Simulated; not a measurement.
Theory: DFT PBE, scalar-relativistic, plane waves, PAW. All cells share a 420 eV cutoff and Γ-centred k meshes spaced at most about 0.3 Å⁻¹ (about 0.25 or finer for metals, 2π included). No spin polarisation.

All energies are static (0 K, no zero-point motion).

Question: Which of these relaxed structures of Ir₃Rh₂ is the lowest in energy?
A.

Space group P-3m1 (No. 164). a = 2.740 Å, b = 2.740 Å, c = 22.122 Å, α = 90.00°, β = 90.00°, γ = 120.00°
```csv
atom,site,symmetry,x,y,z
Ir,2d,3m.,0.3333,0.6667,0.6508
Ir,2d,3m.,0.3333,0.6667,0.0499
Ir,2d,3m.,0.3333,0.6667,0.4495
Rh,2d,3m.,0.3333,0.6667,0.8504
Rh,2d,3m.,0.3333,0.6667,0.2496
```

B.

Space group R-3m:H (No. 166). a = 2.725 Å, b = 2.725 Å, c = 33.371 Å, α = 90.00°, β = 90.00°, γ = 120.00°
```csv
atom,site,symmetry,x,y,z
Ir,6c,3m,0.0000,0.0000,0.3000
Ir,3b,-3m,0.3333,0.6667,0.1667
Rh,6c,3m,0.6667,0.3333,0.2332
```

Answer: B. The other, A, lies 66 meV/atom higher. Counting all near atoms (those within 1.25 times the shortest distance at each site): B has Ir 12, Rh 12; A has Ir 12, Rh 12. Both come from invented guesses. Shaken at random and relaxed again, A came back.

These runs have no spin–orbit coupling, which can matter for Ir. Cells without such a test can be saddle points. Some structure types and database cells were kept out of the candidates from the start, so a known form may be missing.
